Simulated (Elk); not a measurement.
# Eigenvalues along a path: Au (fcc type), speed of light × 0.9

```
Au
1.0
     0.00000    2.07816    2.07816
     2.07816    0.00000    2.07816
     2.07816    2.07816    0.00000
Au
1
Direct
  0.00000 0.00000 0.00000
```

The cell is held at a set volume and isn't relaxed, so it needn't be at zero pressure.

All numbers are PBE results (scalar-relativistic) from Elk 11.2.3 (with local patches), with a Γ-centred 18×18×18 k mesh, Fermi–Dirac smearing of 0.082 eV, R·Kmax = 7.5, lmax = 8, sphere radii Au 2.56 bohr, no spin polarisation. Methods: all-electron APW+lo with Dirac cores.

This run: fcc, speed of light scaled by 0.9.

The speed of light is scaled for the sake of the experiment; factors under 1 make relativity stronger than in nature.

Spin–orbit coupling is left out of the bands (the Dirac cores keep it), which matters for the heavy atoms. Elk's basis wasn't converged run by run.

Path points, in fractions of the reciprocal vectors: Γ (0.000, 0.000, 0.000), X (0.500, 0.000, 0.500), U (0.625, 0.250, 0.625), K (0.375, 0.375, 0.750), L (0.500, 0.500, 0.500), W (0.500, 0.250, 0.750). The distance column jumps between branches of the path. Levels in eV from the Fermi level; bands 11 to 17, counted from the lowest band of the run. The gap is zero.

```
# k(1/Å) point b11 b12 b13 b14 b15 b16 b17
0.000 Γ -9.81 -4.07 -4.07 -4.07 -2.65 -2.65 14.77
0.216 - -9.58 -4.18 -3.97 -3.97 -2.77 -2.60 15.03
0.432 - -8.91 -4.49 -3.68 -3.68 -3.08 -2.46 15.75
0.648 - -7.90 -4.89 -3.44 -3.20 -3.20 -2.26 15.46
0.864 - -6.83 -5.31 -3.44 -2.60 -2.60 -2.02 13.42
1.080 - -6.33 -5.67 -2.40 -1.97 -1.97 -1.79 9.88
1.296 - -6.32 -5.89 -1.62 -1.42 -1.42 -0.43 6.48
1.512 X -6.38 -5.97 -1.56 -1.21 -1.21 1.15 4.47
1.690 - -6.27 -5.89 -1.71 -1.68 -1.26 1.79 4.29
1.868 - -6.03 -5.61 -2.54 -1.99 -1.42 3.09 3.76
2.046 U -5.77 -5.15 -3.30 -2.38 -1.65 2.87 4.64
2.972 K -5.77 -5.15 -3.30 -2.38 -1.65 2.87 4.64
3.172 - -5.49 -4.68 -3.96 -2.79 -1.98 1.64 6.55
3.373 - -5.47 -4.43 -4.40 -3.08 -2.37 0.46 7.06
3.573 - -6.07 -4.62 -4.19 -3.23 -2.80 -0.59 8.41
3.774 - -7.10 -4.64 -3.92 -3.22 -3.21 -1.50 10.49
3.974 - -8.16 -4.51 -3.75 -3.56 -3.08 -2.19 12.87
4.174 - -9.04 -4.30 -3.84 -3.81 -2.88 -2.55 15.18
4.375 - -9.61 -4.14 -4.01 -3.99 -2.72 -2.64 14.98
4.575 Γ -9.81 -4.07 -4.07 -4.07 -2.65 -2.65 14.77
4.794 - -9.58 -4.14 -3.99 -3.99 -2.68 -2.68 15.00
5.012 - -8.91 -4.27 -3.84 -3.84 -2.70 -2.70 13.90
5.230 - -7.98 -4.25 -3.80 -3.80 -2.49 -2.49 10.68
5.448 - -7.20 -3.91 -3.91 -3.61 -2.06 -2.06 7.32
5.666 - -6.87 -4.04 -4.04 -2.07 -1.68 -1.68 4.19
5.885 L -6.82 -4.09 -4.09 -1.52 -1.52 -0.71 2.31
6.063 - -6.68 -4.16 -3.99 -2.21 -1.54 0.13 2.29
6.241 - -6.30 -4.38 -3.71 -3.03 -1.59 1.38 2.25
6.419 - -5.76 -4.68 -3.69 -3.28 -1.66 2.25 2.74
6.597 - -5.19 -4.97 -4.15 -2.88 -1.61 2.45 4.15
6.775 - -5.18 -4.72 -4.43 -2.80 -1.37 2.97 5.49
6.953 W -5.26 -4.52 -4.52 -2.86 -1.23 3.46 6.20
7.142 - -5.49 -5.15 -3.72 -2.59 -1.23 3.58 4.69
7.331 - -5.92 -5.61 -2.78 -2.08 -1.22 3.19 3.91
7.520 - -6.25 -5.88 -1.80 -1.70 -1.22 1.84 4.29
7.709 X -6.38 -5.97 -1.56 -1.21 -1.21 1.15 4.47
```

Run time: the Elk run behind this took 49 s on one thread of Arm Neoverse V1. The command was `OMP_NUM_THREADS=1 elk`. The host was shared with other jobs.
